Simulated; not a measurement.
# CsI: the band gap up the ladder of functionals

One table from this session's results is given with a row withheld; the runs are named, their logs left out.

Code: an electronic-structure code. PAW datasets, plane waves. Computed at 0 K without zero-point motion; spin polarisation is off.

## The system as given

The cell was relaxed beforehand with r2SCAN.

The symmetry is Pm-3m (No. 221, cubic); a = 4.608 Å in the conventional setting, 48.93 Å³ an atom. Near Cs stand 8 I at 3.99 Å; near I stand 8 Cs at 3.99 Å.

The structure in full:

```cif
data_structure
_symmetry_space_group_name_H-M 'Pm-3m'
_symmetry_Int_Tables_number 221
_cell_length_a 4.6081
_cell_length_b 4.6081
_cell_length_c 4.6081
_cell_angle_alpha 90.000
_cell_angle_beta 90.000
_cell_angle_gamma 90.000
_cell_volume 97.85
loop_
_atom_site_label
_atom_site_type_symbol
_atom_site_symmetry_multiplicity
_atom_site_Wyckoff_symbol
_atom_site_fract_x
_atom_site_fract_y
_atom_site_fract_z
_atom_site_occupancy
Cs1 Cs 1 a 0.00000 0.00000 0.00000 1
I1 I 1 b 0.50000 0.50000 0.50000 1
```

Set-up of the first run:

input.yaml

```yaml
crystal:
  lattice:
    - [4.6081171041, 0.0, 0.0]
    - [0.0, 4.6081171041, 0.0]
    - [0.0, 0.0, 4.6081171041]
  atoms:
    - { symbol: Cs, position: [0.0, 0.0, 0.0] }
    - { symbol: I, position: [0.5, 0.5, 0.5] }
kpoints:
  mp_grid: { grid: [6, 6, 6] }
  band_path:
    path:
      - [[0.0, 0.0, 0.0], [-1.312003759827e-50, 0.5, 1.184171622777e-34], [0.5, 0.5, 3.55251486833e-34], [0.0, 0.0, 0.0], [0.5, 0.5, 0.5], [-1.312003759827e-50, 0.5, 1.184171622777e-34]]
      - [[0.5, 0.5, 0.5], [0.5, 0.5, 3.55251486833e-34]]
    npoints: 10
hamiltonian:
  xc: pbe
scf:
  occupations: { method: fermi_dirac, width: 0.02 }
  n_extra_bands: 4
output:
  forces: true
  stress: true
  eigenvalues: true
  write_density: true
  write_potential: true
  elf: true
  volumetric_format: npy
```

Started as:

```bash
$ dft run input.yaml --threads 4 --pin off --max-ram 7372MiB --backend cpu --events-out ev --progress --plain --runs-dir out
```

Steps of the session up to this table: PBE band path; r2SCAN at the same geometry; HSE06 at the same geometry; PBE+SOC; PBE0 at the same geometry; LDA at the same geometry; G0W0 on PBE; One-shot GW from PBE; DDH-PBE0 at the same geometry; HSE06+SOC; r2SCAN0 at the same geometry; LC-ωPBE.

One of the session's tables, all rows but one given; the rest of the session is left out.

```
                     level  gap (eV)
                       PBE      3.80
                    r2SCAN      4.52
                     HSE06      4.79
                   PBE+SOC      3.56
                      PBE0      5.48
                       LDA      3.44
G0W0@PBE (292 empty bands)      5.72
G0W0@PBE (725 empty bands)         ?
                  DDH-PBE0      5.85
                 HSE06+SOC      4.54
                   r2SCAN0      5.87
                   LC-ωPBE      9.62
```

**Question.** Estimate the row for G0W0@PBE (725 empty bands).

As computed: gap (eV): 5.78. In the column «gap (eV)» it lies between G0W0@PBE (292 empty bands) (5.72) and DDH-PBE0 (5.85).

Meshes: PBE 6×6×6, r2SCAN 6×6×6, HSE06 4×4×4, PBE+SOC 6×6×6, PBE0 4×4×4, LDA 6×6×6, DDH-PBE0 4×4×4, HSE06+SOC 4×4×4, r2SCAN0 4×4×4, LC-ωPBE 4×4×4.

What this shows: LDA gives the least gap, 3.44 eV, and LC-ωPBE the largest, 9.62 eV. PBE reaches 66 % of the G0W0@PBE value, and r2SCAN 78 %. PBE0 lies 0.68 eV above HSE06, which differs from it by screening the long-range exchange. The levels disagree on whether the gap is direct. The G0W0 figures hold for the stated bands, cutoff and mesh and aren't extrapolated.

To keep in mind: Warnings in the runs' records: stress scf threshold loose, stress exchange threshold loose.

Timing: 12 timed runs behind this (inputs of 2 atoms) took 0.97 s to 6.5 min of wall time each (median 24 s), on 4 threads of Arm Neoverse V1. For example: LDA single point, 0.97 s; PBE band structure, 1.9 s; r2SCAN single point, 2.4 s; PBE0 single point, 24 s; HSE06 single point, 24 s; r2SCAN0 single point, 34 s. The times give a sense of scale, and aren't a controlled comparison. The hosts were shared, so the times are rough. The program was a development build.
